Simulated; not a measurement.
Level of theory: DFT PBE, scalar-relativistic, plane waves, PAW. Several structures of BiSb4 from a search were relaxed, and the powder pattern of one of them was computed from 10° to 70° in 2θ (λ = 1.5406 Å).

Cu Kα1 powder pattern (kinematic, no thermal factors).
2θ (°) (relative intensity): 14.02 (66), 16.09 (1), 21.40 (36), 22.83 (15), 26.89 (42), 28.26 (4), 32.50 (72), 32.68 (4), 35.55 (28), 36.63 (100), 39.25 (16), 42.96 (2), 43.60 (5), 46.16 (5), 46.63 (26), 46.76 (3), 48.93 (11), 49.19 (14), 51.84 (4), 52.52 (3), 54.65 (12), 54.88 (4), 55.42 (3), 57.58 (5), 58.45 (6), 60.71 (46), 61.05 (2), 62.54 (4), 63.58 (1), 65.25 (2), 67.70 (2), 68.07 (8), 68.49 (14), 69.90 (4)

Problem. Which structure gives it?
A.

```
Sb Bi
1.0
     2.22029    1.28188    9.10488
    -2.22029    1.28188    9.10488
     0.00000   -2.56377    9.10488
Sb Bi
4 1
Direct
  0.40299 0.40299 0.40299
  0.80071 0.80071 0.80071
  0.19929 0.19929 0.19929
  0.59701 0.59701 0.59701
  0.00000 0.00000 0.00000
```

B.

```
Sb Bi
1.0
     7.00914    0.00000    0.00000
     0.00000    7.00914    0.00000
     0.00000    0.00000    6.08914
Sb Bi
8 2
Direct
  0.41254 0.79761 0.50000
  0.20239 0.58746 0.00000
  0.79761 0.41254 0.00000
  0.41254 0.20239 0.00000
  0.79761 0.58746 0.50000
  0.58746 0.20239 0.50000
  0.20239 0.41254 0.50000
  0.58746 0.79761 0.00000
  0.00000 0.00000 0.25000
  0.00000 0.00000 0.75000
```

C.

```
Sb Bi
1.0
     5.50513    0.00000    0.00000
     0.00000    5.50513    0.00000
     0.00000    0.00000    6.31105
Sb Bi
4 1
Direct
  0.50000 0.50000 0.92358
  0.50000 0.00000 0.68734
  0.00000 0.50000 0.68734
  0.50000 0.50000 0.42220
  0.00000 0.00000 0.46338
```

Solution. C. Its strongest line, at 2θ = 36.63°, has d = λ/(2 sin θ) = 2.451 Å and is the (1 1 2) reflection of the conventional P4mm cell with a = 5.505 Å, c = 6.311 Å. The others have their strongest lines at 28.4° (R-3m); 28.5° (P4/mcc). In energy it lies 190 meV/atom above the lowest of those shown.

These are computed cells and needn't be stable.

Timing: 3 of the runs behind this (PBE cell relaxation; inputs of 5 to 10 atoms) took 2.8 to 5.1 min of wall time each, on one thread of Arm Neoverse V2. Launch command: `dft run input.yaml --threads 1 --pin off --max-ram 2560MiB --backend cpu --events-out ev --progress --plain --runs-dir out`. The hosts were shared, and the program was a development build.
